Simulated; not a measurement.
Level of theory: DFT PBE, scalar-relativistic, plane waves, PAW. Settings: cutoff 420 eV, Γ-centred meshes spaced at most about 0.3 Å⁻¹, and about 0.25 Å⁻¹ or finer for metals (2π included), Gaussian smearing. No spin polarisation.

All energies are static (0 K, no zero-point motion).

Problem. Which of these relaxed structures of InSb2As3 is the lowest in energy?
A. Space group Cm (No. 8), monoclinic, a = 18.558 Å, b = 4.044 Å, c = 4.203 Å, β = 98.7°. Around In lie 5 As at 2.79–3.00 Å and 1 As at 3.40 Å; Sb on its first site is surrounded by 3 As at 2.72–2.73 Å, 2 As at 3.15 Å and 1 As at 3.50 Å; Sb on its second site is surrounded by 3 As at 2.68–2.75 Å, 2 As at 3.12 Å and 1 As at 3.34 Å; around As on its first site lie 2 Sb at 2.72 Å, 1 In at 2.79 Å, 2 Sb at 3.15 Å and 1 Sb at 3.34 Å; 2 more sites not described.
B. Space group P6/mmm (No. 191), hexagonal, a = 7.166 Å, c = 3.911 Å. In has 6 As at 3.58 Å and 2 In at 3.91 Å; around Sb lie 6 As at 2.85 Å; around As lie 4 Sb at 2.85 Å, 4 As at 3.58 Å and 2 In at 3.58 Å.
C. Space group P3m1 (No. 156), trigonal, a = 4.138 Å, c = 11.219 Å. In has 3 As at 2.60 Å; around Sb on its first site lie 3 As at 2.78 Å; Sb on its second site has 3 As at 2.79 Å; around As on its first site lie 3 In at 2.60 Å; 2 more sites not described.
D. Space group Fd-3m (No. 227), cubic, a = 12.058 Å. In is surrounded by 4 As at 2.61 Å; Sb is surrounded by 2 As at 2.61 Å; As on a site of symmetry -3m has 2 In at 2.61 Å; As on a site of symmetry -43m is surrounded by 4 Sb at 2.61 Å.

Solution. A. The next of these, C, lies 93 meV/atom higher. Counting As atoms around In and Sb (those within 1.25 times the shortest such distance or 1.15 times the sum of covalent radii; a plus sign parts nearer from farther groups; the shortest distance is added where it is long for a bond; a slash parts the counts of unlike sites): A has In 5+1, Sb 3+2/3+3; C has In 3, Sb 3; B has In 6 from 3.6 Å, Sb 6; D has In 4, Sb 2. Origin: A, invented, then shaken at random and relaxed again; B, C and D, invented.

Weakly bound directions are ill-defined at this level, which has no dispersion term (P3m1), and this can change margins and order among such cells. Spin–orbit coupling, which can matter for Sb, is left out. Cells relaxed within their symmetry can be saddle points. Some types were kept out of the candidates beforehand, so the set may lack a known form.
